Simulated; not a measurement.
Method: DFT PBE, scalar-relativistic, plane waves, PAW. Settings: cutoff 420 eV, Γ-centred meshes spaced at most about 0.3 Å⁻¹, and about 0.25 Å⁻¹ or finer for metals (2π included), Gaussian smearing. No spin polarisation.

These are static total energies at zero pressure.

Two forms of SiC4 were relaxed alike.

1.

```
Si C
1.0
     2.46991    0.00000    0.00000
    -1.23495    2.13900    0.00000
     0.00000    0.00000   26.71631
Si C
2 8
Direct
  0.33333 0.66667 0.75000
  0.66667 0.33333 0.25000
  0.33333 0.66667 0.91763
  0.33333 0.66667 0.08237
  0.33333 0.66667 0.41763
  0.33333 0.66667 0.58237
  0.66667 0.33333 0.58237
  0.66667 0.33333 0.91763
  0.66667 0.33333 0.08237
  0.66667 0.33333 0.41763
```

2.

```
Si C
1.0
     4.08765    0.00000    0.00000
    -1.92683    3.87782    0.00000
    -0.44474   -1.22904    7.22202
Si C
2 8
Direct
  0.45994 0.22103 0.75934
  0.54006 0.77897 0.24066
  0.89893 0.38606 0.92261
  0.45789 0.44771 0.40664
  0.54211 0.55229 0.59335
  0.10107 0.61394 0.07739
  0.65023 0.90055 0.69398
  0.02222 0.86710 0.19478
  0.97778 0.13290 0.80522
  0.34977 0.09945 0.30601
```

Question: Which is lower in energy, and by how much?

Answer: Cell 1 is lower, by 0.39 eV/atom. Cell 1 has space group P6_3/mmc (No. 194), 14.1 Å³/atom and no gap on its mesh; cell 2 has space group P-1 (No. 2), 11.4 Å³/atom and a gap of 0.35 eV. Counting C atoms around Si (those within 1.25 times the shortest such distance or 1.15 times the sum of covalent radii, 1.27 where that leaves under three; a plus sign parts nearer from farther groups; the shortest distance is added where it exceeds 1.18 times the sum of covalent radii), cell 1 has Si 26 from 4.5 Å and cell 2 has Si 4+1. Cell 1 holds Si–Si nets (shortest 2.47 Å) and C–C nets (shortest 1.43 Å); cell 2 holds C–C chains (shortest 1.35 Å). Even the lower one lies +0.19 eV/atom against the reference forms of the elements (uncorrected), so neither is stable at this level. In cell 1, Si is surrounded by 6 Si at 2.47 Å; around C on its first site lie 3 C at 1.43 Å; around C on its second site lie 3 C at 1.43 Å. In cell 2, Si is surrounded by 4 C at 1.89–1.92 Å and 1 C at 2.32 Å; C on its first site is surrounded by 1 C at 1.35 Å, 1 C at 1.47 Å and 1 Si at 1.89 Å; C on its second site has 1 C at 1.36 Å, 1 C at 1.45 Å and 1 Si at 1.92 Å; 2 more sites not described. Origin: cell 1, invented; cell 2, invented, then shaken at random and relaxed again.

Weakly bound directions are ill-defined at this level, which has no dispersion term (P6_3/mmc), and this can change margins and order among such cells. Kohn–Sham gaps at this level usually fall short of measured ones. Cells relaxed within their symmetry can be saddle points.
